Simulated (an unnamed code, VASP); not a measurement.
Two plane-wave programs on CdS2

File INCAR:

```
ALGO = Normal ; EDIFF = 1E-6
ENCUT = 520 ; GGA = PE
ISIF = 2 ; ISMEAR = 0
LASPH = T ; LCHARG = T
LELF = T ; LREAL = F
LVHAR = T ; LWAVE = F
NBANDS = 33 ; NELM = 60
PREC = Accurate ; SIGMA = 0.1
```

File KPOINTS:

```
k-points
0
Gamma
  4 4 4
```

The input POSCAR:

```
CdS2
1.0
    3.8446338624     -2.3558664505      0.0000000000
    3.8446338624      2.3558664505      0.0000000000
   -1.9918788410      0.0000000000      7.4986784880
Cd S
2 4
Direct
    0.7996000000      0.2004000000      0.2500000000
    0.2004000000      0.7996000000      0.7500000000
    0.1507000000      0.4433000000      0.0454000000
    0.5567000000      0.8493000000      0.4546000000
    0.8493000000      0.5567000000      0.9546000000
    0.4433000000      0.1507000000      0.5454000000
```

Input for the unnamed code:

```yaml
crystal:
  lattice:
    - [3.8446338624, -2.3558664505, 0.0]
    - [3.8446338624, 2.3558664505, 0.0]
    - [-1.991878841, 0.0, 7.498678488]
  atoms:
    - { symbol: Cd, position: [0.7996, 0.2004, 0.25] }
    - { symbol: Cd, position: [0.2004, 0.7996, 0.75] }
    - { symbol: S, position: [0.1507, 0.4433, 0.0454] }
    - { symbol: S, position: [0.5567, 0.8493, 0.4546] }
    - { symbol: S, position: [0.8493, 0.5567, 0.9546] }
    - { symbol: S, position: [0.4433, 0.1507, 0.5454] }
basis:
  ecutwfc: 420
kpoints:
  mp_grid: { grid: [4, 4, 4] }
hamiltonian:
  xc: pbe
scf:
  occupations: { method: gaussian, width: 0.1 }
  lower_state_search: "off"
output:
  forces: true
  stress: true
  eigenvalues: true
```

Alike in both runs: task single point; functional PBE; k mesh 4 × 4 × 4; occupations gaussian, width 0.1 eV; no spin polarisation.

```csv
,VASP,unnamed code
version,VASP 6.6.1,unnamed code
potentials or method,"VASP PAW PBE potentials, release 64 (Cd, S)","scalar-relativistic, plane waves, PAW"
plane-wave cutoff (eV),520,420
valence electrons in the cell,48,64
```

|  | VASP | unnamed code | unnamed code less VASP |
| --- | --- | --- | --- |
| gap on the k mesh at the Fermi level (eV) | none | none | - |
| rms of the force components (eV/Å) | 42.656 | 41.743 | -0.9128 |

Atom by atom the forces differ by 0.913 eV/Å (rms over components). A gap of «none» marks a metal or a gap that the smearing closes. The two sets of potentials don't hold the same shells in valence.

Caveats: the k mesh is coarse (spacing up to 0.39 Å⁻¹), so the values aren't converged; forces of over 1 eV/Å show positions far from the minimum, so gaps and moduli don't describe the material at rest.
